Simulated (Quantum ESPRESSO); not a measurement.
## AgAu: projected density of states with WC

AgAu:

```xyz
4
Lattice="0.0000 2.8337 2.8337 2.8337 0.0000 2.8337 2.8337 2.8337 0.0000" Properties=species:S:1:pos:R:3 pbc="T T T"
Ag    2.8337    2.8337    2.8337
Ag    4.2506    4.2506    4.2506
Au    0.0000    0.0000    0.0000
Au    1.4169    1.4169    1.4169
```

The cell was built by a generator and needn't be a form met in nature.

```yaml
Program: Quantum ESPRESSO 7.5
Task: projected density of states
Functional: WC
Potentials_or_basis: GBRV 1.5 PBE
Cutoff: 612 eV
Density_cutoff: 4898 eV
k_mesh: 8 × 8 × 8
Occupations: methfessel-paxton, width 0.136 eV
Spin: no spin polarisation
Mixing_beta: 0.5
Most_SCF_iterations: 120
SCF_threshold: 8e-10 Ry
Dos_occupations: tetrahedra_opt
```

```yaml
Pressure: 176.8 GPa
Band_gap_on_the_k_mesh: none (metal or under the smearing width)
Loewdin_charges: Ag -0.14; Au +0.17 e
```

Levels at points of the mesh, in eV from the Fermi level:
```tsv
k point	band 27	band 28	band 29	band 30	band 31	band 32	band 33	band 34
(0.00, 0.00, 0.00)	-2.70	-2.70	-2.70	5.96	6.18	7.21	7.21	7.21
(0.00, 0.00, -0.50)	-3.60	-3.60	-3.34	-2.48	6.50	6.50	6.64	7.02
(0.00, -0.50, -0.50)	-2.46	-2.46	-2.16	-2.16	-1.95	-1.95	6.91	6.91
```

States per cell in windows of 1 eV (zero at the Fermi level; states under -8 eV left out):
```
from (eV)  total  Ag#1 d wfc3  Ag#2 d wfc3  Au#3 d wfc1  Au#4 d wfc1  Ag#1 p wfc5  Ag#2 p wfc5
     -8.0   4.77         1.15         1.15         0.88         0.88         0.17         0.17
     -7.0   2.67         0.68         0.68         0.45         0.45         0.10         0.10
     -6.0   5.88         1.79         1.79         1.01         1.01         0.06         0.06
     -5.0   6.75         1.67         1.67         1.63         1.63         0.03         0.03
     -4.0   4.18         0.64         0.64         1.29         1.29         0.07         0.07
     -3.0   2.30         0.36         0.36         0.64         0.64         0.08         0.08
     -2.0   0.80         0.09         0.09         0.14         0.14         0.09         0.09
     -1.0   0.78         0.07         0.07         0.10         0.10         0.11         0.11
      0.0   0.78         0.06         0.06         0.08         0.08         0.13         0.13
      1.0   0.75         0.05         0.05         0.06         0.06         0.13         0.13
      2.0   0.70         0.04         0.04         0.05         0.05         0.13         0.13
      3.0   0.62         0.03         0.03         0.03         0.03         0.12         0.12
      4.0   0.52         0.02         0.02         0.02         0.02         0.10         0.10
      5.0   0.41         0.01         0.01         0.01         0.01         0.07         0.07
      6.0   1.17         0.02         0.02         0.03         0.03         0.10         0.10
      7.0   1.58         0.02         0.02         0.03         0.03         0.17         0.17
```

It took 55 s on 1 thread of AMD EPYC 9R45 96-Core Processor (Zen 5) (shared host), peak memory 0.29 GiB.

Caveat: the potentials were made for another functional, which shifts forces and pressure; the pressure on the cell as given is tens of GPa. Spin-orbit coupling is left out, which matters for the levels of Au.
